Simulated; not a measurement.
## CoSi2 (Fm-3m): modes against uniaxial strain along [110]

Wanted: the shifts of the zone-centre modes of CoSi2 (Fm-3m) with strain.

Method: DFT PBEsol, scalar-relativistic, plane waves, PAW; PAW set soft_1.

The database entry behind the starting cell differs from later determinations by our own check (0.1 to 0.3 % short, probably kX units), so it need not match the best structure at ambient conditions.

## Step 1: Set-up

Symmetry: Fm-3m, No. 225, cubic system. Conventional cell: a = 5.356 Å, b = 5.356 Å, c = 5.356 Å, α = 90.00°, β = 90.00°, γ = 90.00°. Nearest to Si lie 4 Co at 2.32 Å. Nearest to Co lie 8 Si at 2.32 Å. Farther neighbours are not listed.

## Step 2: Relaxation

The cell and atoms are relaxed, since residual forces and stress would shift the frequencies.

Contents of input.yaml:

```yaml
crystal:
  lattice:
    - [0.0, 2.678, 2.678]
    - [2.678, 0.0, 2.678]
    - [2.678, 2.678, 0.0]
  atoms:
    - { symbol: Si, position: [0.25, 0.25, 0.25] }
    - { symbol: Si, position: [0.75, 0.75, 0.75] }
    - { symbol: Co, position: [0.0, 0.0, 0.0] }
kpoints:
  mp_grid: { grid: [14, 14, 14] }
hamiltonian:
  xc: pbesol
  pseudopotentials: { kind: paw, paw: { folder: soft_1 }, xc_functional: pbe }
scf:
  occupations: { method: gaussian, width: 0.1 }
output:
  forces: true
  stress: true
  eigenvalues: true
relax:
  adjacent_minimum: "off"
  f_tol: 0.005
  max_steps: 80
  cell: { stress_tol: 0.05 }
```

Command:

```bash
$ dft run input.yaml --threads 4 --pin off --max-ram 10240MiB --backend cpu --events-out ev --progress --plain --runs-dir out
```

Numbers of over 12 decimals in the logs are rounded to 6 here.

Log:

```text
Engine: dft, x86_64-unknown-linux-gnu
Pseudopotentials: kind: paw
Pseudopotential: Si, paw, valence charge 4, recommended cutoff 420 eV (normal), soft_1/Si.paw
Pseudopotential: Co, paw, valence charge 17, recommended cutoff 420 eV (normal), soft_1/Co.paw
Functional definition: PBEsol
  exchange = pbesol_x
  correlation = pbesol_c
Crystal: 3 atoms, lattice volume = 38.412 Å³
Basis set: ecut = 420 eV, 749 PW (Γ), exchange–correlation on 54×54×54 points (8 copies of the dense FFT grid, shifted against one another)
Bands: 17, of which v1, the nominal top of the filled ones, is band 13 counted from 1 (12 counted from 0)
Symmetry: 48 space group operations
Space group: Fm-3m (ITA 225), of the structure as read, at distance tolerance 3.4e-5 Å
k-points: 104 of 2744
Non-local potential: Si, projectors of the file, l = 0: 2, l = 1: 2, l = 2: 1
Non-local potential: Co, projectors of the file, l = 0: 3, l = 1: 2, l = 2: 3, l = 3: 1
PAW form: soft (Blöchl's): semilocal exchange-correlation on the pseudo side does not see the compensation charge
PAW frozen core: Si, regenerated for the run's functional, and the local potential with it (the file was generated under x = pbe(κ = 0.804, μ = 0.219515), c = pbe(β = 0.066725))
PAW frozen core: Co, regenerated for the run's functional, and the local potential with it (the file was generated under x = pbe(κ = 0.804, μ = 0.219515), c = pbe(β = 0.066725))
PAW one-centre angular grid: Si, 110 points (default); XC on 64 Gauss nodes
PAW one-centre angular grid: Co, 590 points (default); XC on 64 Gauss nodes
Initial density: superposition of atomic densities (chi_scale 0.1, normalization cell, long waves kept (reshape's long-wave potential 0.00 eV rms))
Initial wavefunctions: pseudopotential atomic-orbital guess
Functional: x = pbesol(κ = 0.804, μ = 0.123457), c = pbesol(β = 0.046)
SCF iter   1: F=—  HF=-6338.972903 eV  |F-HF|=—  |Δ(HF+E_count)|=         —  Δρ=1.40e-1  dr2=8.43e0  ethr=3.10e-3  ⟨swp⟩=5.5  Hψ=9161  notcnv=0
preconditioner: auto → Kerker (q_TF=auto, 2.540 Å⁻¹)  [metal: Δε(μ)=0.012 eV  Ē_g=8.735 eV  σ=0.100 eV  W_gap=0.07  n_scr=14 (ndim 8)  ℏωp=24.7 eV  f_vac=0.000  D(μ)=1.20/eV (n_scr^D=14)]
SCF iter   2: F=—  HF=-6338.209462 eV  |F-HF|=—  |Δ(HF+E_count)|=   7.63e-1  Δρ=5.93e-2  dr2=2.11e0  ethr=3.10e-3  ⟨swp⟩=2.5  Hψ=3549  notcnv=0  defer=41
SCF iter   3: F=—  HF=-6337.742307 eV  |F-HF|=—  |Δ(HF+E_count)|=   4.67e-1  Δρ=2.11e-2  dr2=2.40e-1  ethr=3.10e-3  ⟨swp⟩=2.2  Hψ=3052  notcnv=0  defer=41
SCF iter   4: F=—  HF=-6337.713230 eV  |F-HF|=—  |Δ(HF+E_count)|=   2.91e-2  Δρ=9.55e-3  dr2=2.56e-2  ethr=9.60e-4  ⟨swp⟩=2.0  Hψ=3000  notcnv=0  defer=39
SCF iter   5: F=—  HF=-6337.712333 eV  |F-HF|=—  |Δ(HF+E_count)|=   8.97e-4  Δρ=3.26e-3  dr2=5.33e-3  ethr=1.02e-4  ⟨swp⟩=1.1  Hψ=1829  notcnv=0  defer=39
SCF iter   6: F=—  HF=-6337.711629 eV  |F-HF|=—  |Δ(HF+E_count)|=   7.04e-4  Δρ=7.70e-4  dr2=4.06e-4  ethr=2.13e-5  ⟨swp⟩=1.1  Hψ=1766  notcnv=0  defer=39
SCF iter   7: F=—  HF=-6337.711637 eV  |F-HF|=—  |Δ(HF+E_count)|=   8.21e-6  Δρ=1.45e-4  dr2=1.34e-5  ethr=1.62e-6  ⟨swp⟩=2.4  Hψ=2538  notcnv=0  defer=39
SCF iter   8: F=—  HF=-6337.711630 eV  |F-HF|=—  |Δ(HF+E_count)|=   7.42e-6  Δρ=1.57e-5  dr2=1.59e-7  ethr=5.35e-8  ⟨swp⟩=2.1  Hψ=2195  notcnv=0  defer=39
SCF iter   9: F=-6337.711630 eV  HF=-6337.711630 eV  |F-HF|=2.01e-9  |Δ(HF+E_count)|=   3.52e-8  Δρ=2.90e-6  dr2=2.75e-9  ethr=4.00e-10  ⟨swp⟩=6.4  Hψ=8070  notcnv=0
SCF 1 converged in 9 iterations: F = -6337.711630 eV  dr2 = 2.75e-9
  greatest PAW one-centre occupation: 1.000 electrons in one spin orbital (limit 2), on the Co atom at site 2 (counted from 0), in its partial waves of l = 1
relax step   1: F+E_penalty+E_count = -6337.71162969 eV  Δ(F+E_penalty+E_count) = +0.000e0 eV  max|allowed force component| = 2.621e-17 eV/Å  Δτ_max = 0.0000 Å  P = -4.471 GPa  Ω = 38.412 Å³  (9 SCF iters, dr2 threshold 1.00e-7 eV, accepted)
Crystal: 3 atoms, lattice volume = 37.863 Å³
Basis set: ecut = 420 eV, 725 PW (Γ), exchange–correlation on 54×54×54 points (8 copies of the dense FFT grid, shifted against one another)
Initial density: handed on by an earlier stage of this run
Initial wavefunctions: those handed on with the density
iter 1 solved again at ethr=2.96e-6 eV; its pass at ethr=3.10e-3 eV (dr2=7.39e-4 eV) is discarded
SCF iter   1: F=—  HF=-6337.722903 eV  |F-HF|=—  |Δ(HF+E_count)|=         —  Δρ=1.23e-3  dr2=7.91e-4  ethr=2.96e-6  ⟨swp⟩=1.5  Hψ=10266  notcnv=0
preconditioner: auto → Kerker (q_TF=auto, 2.546 Å⁻¹)  [metal: Δε(μ)=0.090 eV  Ē_g=8.269 eV  σ=0.100 eV  W_gap=0.40  n_scr=14 (ndim 8)  ℏωp=24.9 eV  f_vac=0.000  D(μ)=1.03/eV (n_scr^D=8)]
SCF iter   2: F=—  HF=-6337.722818 eV  |F-HF|=—  |Δ(HF+E_count)|=   8.53e-5  Δρ=7.86e-4  dr2=3.69e-4  ethr=2.96e-6  ⟨swp⟩=1.0  Hψ=1768  notcnv=0
SCF iter   3: F=—  HF=-6337.722731 eV  |F-HF|=—  |Δ(HF+E_count)|=   8.69e-5  Δρ=1.96e-4  dr2=2.10e-5  ethr=1.48e-6  ⟨swp⟩=1.8  Hψ=2367  notcnv=0
SCF iter   4: F=—  HF=-6337.722723 eV  |F-HF|=—  |Δ(HF+E_count)|=   7.73e-6  Δρ=1.10e-4  dr2=4.15e-6  ethr=8.40e-8  ⟨swp⟩=2.1  Hψ=2312  notcnv=0
SCF iter   5: F=—  HF=-6337.722724 eV  |F-HF|=—  |Δ(HF+E_count)|=   6.61e-7  Δρ=3.40e-5  dr2=5.54e-7  ethr=1.66e-8  ⟨swp⟩=1.0  Hψ=1768  notcnv=0
SCF iter   6: F=-6337.722724 eV  HF=-6337.722724 eV  |F-HF|=3.94e-10  |Δ(HF+E_count)|=   1.21e-7  Δρ=7.44e-6  dr2=2.59e-8  ethr=1.20e-9  ⟨swp⟩=4.7  Hψ=6836  notcnv=0
SCF 2 converged in 6 iterations: F = -6337.722724 eV  dr2 = 2.59e-8
relax step   2: F+E_penalty+E_count = -6337.72272372 eV  Δ(F+E_penalty+E_count) = -1.109e-2 eV  max|allowed force component| = 1.272e-16 eV/Å  Δτ_max = 0.0000 Å  P = -1.884 GPa  Ω = 37.863 Å³  energy of the carried Pulay correction = +1.581e-4 eV  (6 SCF iters, dr2 threshold 3.00e-7 eV, accepted)
Crystal: 3 atoms, lattice volume = 37.474 Å³
iter 1 solved again at ethr=1.74e-6 eV; its pass at ethr=3.10e-3 eV (dr2=4.34e-4 eV) is discarded
SCF iter   1: F=—  HF=-6337.725147 eV  |F-HF|=—  |Δ(HF+E_count)|=         —  Δρ=8.89e-4  dr2=4.06e-4  ethr=1.74e-6  ⟨swp⟩=2.0  Hψ=10272  notcnv=0
preconditioner: auto → Kerker (q_TF=auto, 2.550 Å⁻¹)  [metal: Δε(μ)=0.092 eV  Ē_g=8.343 eV  σ=0.100 eV  W_gap=0.41  n_scr=14 (ndim 8)  ℏωp=25.0 eV  f_vac=0.000  D(μ)=1.02/eV (n_scr^D=8)]
SCF iter   2: F=—  HF=-6337.725106 eV  |F-HF|=—  |Δ(HF+E_count)|=   4.11e-5  Δρ=5.71e-4  dr2=1.91e-4  ethr=1.62e-6  ⟨swp⟩=1.0  Hψ=1768  notcnv=0
SCF iter   3: F=—  HF=-6337.725046 eV  |F-HF|=—  |Δ(HF+E_count)|=   5.99e-5  Δρ=1.40e-4  dr2=1.06e-5  ethr=7.64e-7  ⟨swp⟩=1.8  Hψ=2372  notcnv=0
SCF iter   4: F=—  HF=-6337.725047 eV  |F-HF|=—  |Δ(HF+E_count)|=   7.85e-7  Δρ=8.16e-5  dr2=2.21e-6  ethr=4.25e-8  ⟨swp⟩=2.1  Hψ=2343  notcnv=0
iter 5 did not close the SCF: its close was put off for the readings that it lacked (scf_convergence_deferred on its scf_iter line)
SCF iter   5: F=-6337.725047 eV  HF=-6337.725047 eV  |F-HF|=1.48e-8  |Δ(HF+E_count)|=   3.35e-7  Δρ=2.40e-5  dr2=2.83e-7  ethr=8.83e-9  ⟨swp⟩=1.0  Hψ=1768  notcnv=0
SCF iter   6: F=-6337.725047 eV  HF=-6337.725047 eV  |F-HF|=3.94e-10  |Δ(HF+E_count)|=   6.44e-8  Δρ=5.56e-6  dr2=1.43e-8  ethr=1.13e-9  ⟨swp⟩=2.4  Hψ=6105  notcnv=0
SCF 3 converged in 6 iterations: F = -6337.725047 eV  dr2 = 1.43e-8
relax step   3: F+E_penalty+E_count = -6337.72504709 eV  Δ(F+E_penalty+E_count) = -2.323e-3 eV  max|allowed force component| = 1.141e-16 eV/Å  Δτ_max = 0.0000 Å  P = +0.085 GPa  Ω = 37.474 Å³  energy of the carried Pulay correction = +2.717e-4 eV  (6 SCF iters, dr2 threshold 3.00e-7 eV, accepted)
[...]
relax step   4: F+E_penalty+E_count = -6337.72504663 eV  Δ(F+E_penalty+E_count) = +4.565e-7 eV  max|allowed force component| = 1.295e-16 eV/Å  Δτ_max = 0.0000 Å  P = +0.000 GPa  Ω = 37.490 Å³  energy of the carried Pulay correction = +2.670e-4 eV  (6 SCF iters, dr2 threshold 1.79e-8 eV, accepted)
Initial wavefunctions: pseudopotential atomic-orbital guess (no wavefunctions were taken with the density)
iter 1 solved again at ethr=8.16e-7 eV; its pass at ethr=3.10e-3 eV (dr2=2.04e-4 eV) is discarded
SCF iter   1: F=—  HF=-6337.724787 eV  |F-HF|=—  |Δ(HF+E_count)|=         —  Δρ=2.68e-5  dr2=3.49e-8  ethr=8.16e-7  ⟨swp⟩=3.1  Hψ=13639  notcnv=0
eigensolver tolerance schedule: the retry pair's looser diagonalisation over-reported the residual by 5844.48 of it (diagonalisation noise at an unbounded share of the residual, at the tolerance the schedule requests for it); recorded, not acted on — ethr = c·dr2/N_el stays at c = 1.0e-1
SCF iter   2: F=—  HF=-6337.724779 eV  |F-HF|=—  |Δ(HF+E_count)|=   8.76e-6  Δρ=2.02e-5  dr2=7.31e-8  ethr=1.40e-10  ⟨swp⟩=2.7  Hψ=3378  notcnv=0
SCF iter   3: F=—  HF=-6337.724779 eV  |F-HF|=—  |Δ(HF+E_count)|=  9.22e-10  Δρ=4.21e-6  dr2=2.09e-9  ethr=1.40e-10  ⟨swp⟩=1.7  Hψ=2137  notcnv=0
SCF iter   4: F=—  HF=-6337.724779 eV  |F-HF|=—  |Δ(HF+E_count)|=  5.68e-10  Δρ=1.05e-6  dr2=1.88e-10  ethr=8.36e-12  ⟨swp⟩=2.1  Hψ=2509  notcnv=0
SCF iter   5: F=—  HF=-6337.724779 eV  |F-HF|=—  |Δ(HF+E_count)|=  1.35e-10  Δρ=4.13e-7  dr2=4.58e-11  ethr=1.00e-12  ⟨swp⟩=1.1  Hψ=1933  notcnv=0
SCF iter   6: F=-6337.724779 eV  HF=-6337.724779 eV  |F-HF|=9.09e-13  |Δ(HF+E_count)|=  9.09e-13  Δρ=9.86e-8  dr2=2.88e-12  ethr=1.00e-12  ⟨swp⟩=5.4  Hψ=6832  notcnv=0
SCF 5 converged in 6 iterations: F = -6337.724779 eV  dr2 = 2.88e-12
relax step   5: F+E_penalty+E_count = -6337.72477855 eV  Δ(F+E_penalty+E_count) = +2.681e-4 eV  max|allowed force component| = 1.203e-16 eV/Å  Δτ_max = 0.0000 Å  P = +0.003 GPa  Ω = 37.490 Å³  stress off target by 2.92e-3 GPa  SCF on the basis re-selected at this cell (its energy is not comparable with the rows above)  (6 SCF iters)
basis re-selected at this cell: Δ(F+E_penalty+E_count) = +2.681e-4 eV, ΔP = +0.003 GPa vs the last step (what re-selecting the basis moved, of the pressure what is left beyond the Pulay correction that the steps carried, after the strain that the cell walked since its last selection, with what the two solves' SCF thresholds leave and, on support functions, any second-order correction that the steps lacked; it is no m [...]
SCF converged after 6 iterations
Free energy (F): -6337.724779 eV
Harris-Foulkes:  -6337.724779 eV  (|F-HF|=9.09e-13)
Internal energy: -6337.719665 eV  (E = F + TS)
E sigma→0 (E₀):  -6337.722222 eV
Entropy (-TS):   -0.005114 eV (-1.705 meV/atom)
Fermi energy:    13.182153 eV
--- Per-component energies (eV) ---
  E_band       = -277.305274
  E_kinetic    = 385.889936
  E_local      = -3883.204817  (includes V_loc(G=0)·N_el)
  E_nonlocal   = 481.162435
  E_hartree    = 1760.951909
  E_xc         = -208.815468
  E_vxc        = -221.187919  (∫ρ·V_xc dr)
  E_paw        = -2536.623723  (= ΣΔE_a)
  E_vpaw       = -561.868615  (= ΣTr[D̂ρ^β])
  E_aug_tail   = 0.000013  (compensation charges beyond the density's cutoff)
  E_ewald      = -2337.331490
  E_core_change = 0.251541  (= ΣΔE_core)
  E_smearing   = -0.005114  (= −TS)
  E_closure    = -0.000000  (closes the sum)
  Σ components = -6337.724779   (vs F -6337.724779, Δ=0.00e0)
--- Forces (eV/Å), atoms counted from 1 ---
  atom   1  Si     0.00000000     0.00000000     0.00000000
  atom   2  Si    -0.00000000    -0.00000000    -0.00000000
  atom   3  Co    -0.00000000     0.00000000     0.00000000
  max |Σ_I F_I| component: 2.78e-17 eV/Å
--- Stress (GPa, compression-positive) ---
        0.002922      -0.000000      -0.000000
        0.000000       0.002922      -0.000000
        0.000000      -0.000000       0.002922
  P = ⅓ Tr σ = 0.0029 GPa (0.029 kbar)
--- Band table (eV; the first three rows and the last of 104) ---
  k-point 0: bands = [... 9 lower, 11.1793, 14.1813, 16.5892, 16.5892, 16.5892, 16.7069, 16.7069, 16.7069]
  k-point 1: bands = [... 9 lower, 11.1544, 14.2287, 15.3834, 15.9914, 15.9914, 17.3394, 17.3394, 17.9927]
  k-point 2: bands = [... 9 lower, 11.0946, 13.6832, 15.0370, 15.3580, 15.3580, 17.7023, 17.7023, 18.4057]
  k-point 103: bands = [... 9 lower, 10.9051, 11.1293, 11.6527, 12.4396, 16.3528, 17.5761, 18.4570, 20.4280]
--- Relaxed structure (4 steps of the walk, 4 accepted, 1 SCFs on fresh bases) ---
  F+E_penalty+E_count = -6337.72477855 eV   max|allowed force component| = 1.203e-16 eV/Å   (the final SCF, on the basis selected at the relaxed cell)
  cell:  # Å, volume = 37.4899 Å³
    - [0, 2.656408, 2.656408]
    - [2.656408, 0, 2.656408]
    - [2.656408, 2.656408, 0]
  atoms:
    - { symbol: Si, position: [0.25, 0.25, 0.25] }
    - { symbol: Si, position: [0.750000, 0.750000, 0.750000] }
    - { symbol: Co, position: [0, 0, 0] }
```

Elapsed: 13 s, on 4 threads of Intel Xeon at 2.50GHz (Skylake/Cascade Lake), shared host; peak memory 0.42 GiB.

This run has no spin polarisation, although Co can carry a moment.

The steps of the relaxation:

```tsv
step	energy less that of the first step (eV)	largest force component (eV/Å)	pressure (GPa)	volume (Å³)
1	0.0000	0.0000	-4.47	38.41
2	-0.0111	0.0000	-1.88	37.86
3	-0.0134	0.0000	0.08	37.47
4	-0.0134	0.0000	0.00	37.49
5*	-0.0131	0.0000	0.00	37.49
```

Relaxation steps marked * repeat the geometry before them on a plane-wave basis chosen anew for their cell, so energy and pressure can jump there.

The run keeps the 48 symmetry operations that it works with, so distortions that break them were not tested.

```tsv
conventional cell, symmetrised	before	after	change
a (Å)	5.356	5.313	-0.8 %
b (Å)	5.356	5.313	-0.8 %
c (Å)	5.356	5.313	-0.8 %
volume (Å³/atom)	12.80	12.50	-2.4 %
```

Final coordinates:

```xyz
3
Lattice="0.0000 2.6564 2.6564 2.6564 0.0000 2.6564 2.6564 2.6564 0.0000" Properties=species:S:1:pos:R:3 pbc="T T T"
Si    1.3282    1.3282    1.3282
Si    3.9846    3.9846    3.9846
Co    0.0000    0.0000    0.0000
```

Numbers from this step:

```yaml
pressure: 0.002922 GPa
volume_per_atom: 12.50 Å³
gap_on_the_k_mesh: 0 eV
```

In this step the volume went from 12.80 to 12.50 Å³/atom.

## Step 3: Tight relaxation

Phonons need small forces and stress, so the relaxation is finished with tight tolerances on 16×16×16 k points.

input.yaml, the sections that differ from step 2:

```yaml
crystal:
  lattice:
    - [0.0, 2.6564082613, 2.6564082613]
    - [2.6564082613, 0.0, 2.6564082613]
    - [2.6564082613, 2.6564082613, 0.0]
  atoms:
    - { symbol: Si, position: [0.25, 0.25, 0.25] }
    - { symbol: Si, position: [0.75, 0.75, 0.75] }
    - { symbol: Co, position: [0.0, 0.0, 0.0] }
kpoints:
  mp_grid: { grid: [16, 16, 16] }
scf:
  occupations: { method: methfessel_paxton, width: 0.2 }
relax:
  adjacent_minimum: "off"
  f_tol: 0.001
  max_steps: 60
  cell: { stress_tol: 0.01 }
# hamiltonian, output: as in step 2
```

Log:

```text
[...]
Crystal: 3 atoms, lattice volume = 37.490 Å³
Basis set: ecut = 420 eV, 725 PW (Γ), exchange–correlation on 54×54×54 points (8 copies of the dense FFT grid, shifted against one another)
Bands: 17, of which v1, the nominal top of the filled ones, is band 13 counted from 1 (12 counted from 0)
Symmetry: 48 space group operations
[...]
k-points: 145 of 4096
[...]
--- Relaxed structure (3 steps of the walk, 3 accepted, 1 SCFs on fresh bases) ---
[...]
cell:  # Å, volume = 37.4843 Å³
    - [0, 2.656275, 2.656275]
    - [2.656275, 0, 2.656275]
    - [2.656275, 2.656275, 0]
  atoms:
    - { symbol: Si, position: [0.250000, 0.250000, 0.250000] }
    - { symbol: Si, position: [0.750000, 0.750000, 0.750000] }
    - { symbol: Co, position: [0, 0, 0] }
[key lines of the parts left out:]
SCF converged after 9 iterations
Free energy (F): -6337.721802 eV
Fermi energy:    13.149055 eV
P = ⅓ Tr σ = 0.0001 GPa (0.001 kbar)
```

Run time: 13 s. Hardware: 4 threads; peak memory 0.44 GiB; 45 s of CPU time.

Little changed from the start: no atom moved by 0.005 Å and no cell edge by 0.1 %.

Numbers from this step:

```
pressure        : 9.39e-5 GPa
volume per atom : 12.49 Å³
```

The forces vanish by symmetry and the pressure is 0.000 GPa, within the tolerances set. The cell now holds 12.49 Å³/atom.

(Continued in part 2 of 3.)

[Logs are printed without paths, hosts, clocks, repeated set-up lines and the standing remarks that a program may print on its own settings, such as how far it seeks lower states.]

[Hosts, paths, dates, database ids (printed as entryN), source tags and the programs' standing remarks are cut or masked in the printed files.]
